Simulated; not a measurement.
## Structure optimisation: titanium, dhcp

All numbers below come from DFT, PBE, plane waves (420 eV) with PAW, scalar-relativistic.

k-point mesh 12×12×4, Fermi-Dirac smearing 0.1 eV, no spin polarisation. Cell and atoms relax.

Starting structure:

```
CELL_PARAMETERS angstrom
2.92294 0.00000 0.00000
-1.46147 2.53134 0.00000
0.00000 0.00000 9.54632
ATOMIC_POSITIONS crystal
Ti 0.00000 0.00000 0.00000
Ti 0.00000 0.00000 0.50000
Ti 0.33333 0.66667 0.25000
Ti 0.66667 0.33333 0.75000
```

Problem. What cell does the relaxation end in?

Solution. P6_3/mmc with a = 2.934 Å, c = 9.388 Å (c/a = 3.199); 17.50 Å³ per atom against 17.66 at the start (-0.9 %).

Problem. How much energy does the relaxation gain?

Solution. 2.2 meV per atom.

Path of the relaxation (the plane waves are chosen anew near the end, which can shift the energy a little):

```tsv
step	E − E(final) (meV/atom)	V (Å³/atom)	P (GPa)	max force (eV/Å)
0	2.21	17.658	-0.96	0.000
1	1.02	17.279	1.43	0.000
2	-0.01	17.516	-0.09	0.000
3	-0.02	17.501	0.00	0.000
4	0.00	17.501	0.00	0.000
```

Timing: the PBE relaxation behind this (4 atoms in its input) needed 44 s on one thread of Intel Xeon Platinum 8259CL (Skylake/Cascade Lake). Command: `dft run input.yaml --threads 1 --pin off --max-ram 3584MiB --backend cpu --events-out ev --progress --plain --runs-dir out`. The host was shared, and the program was a development build.
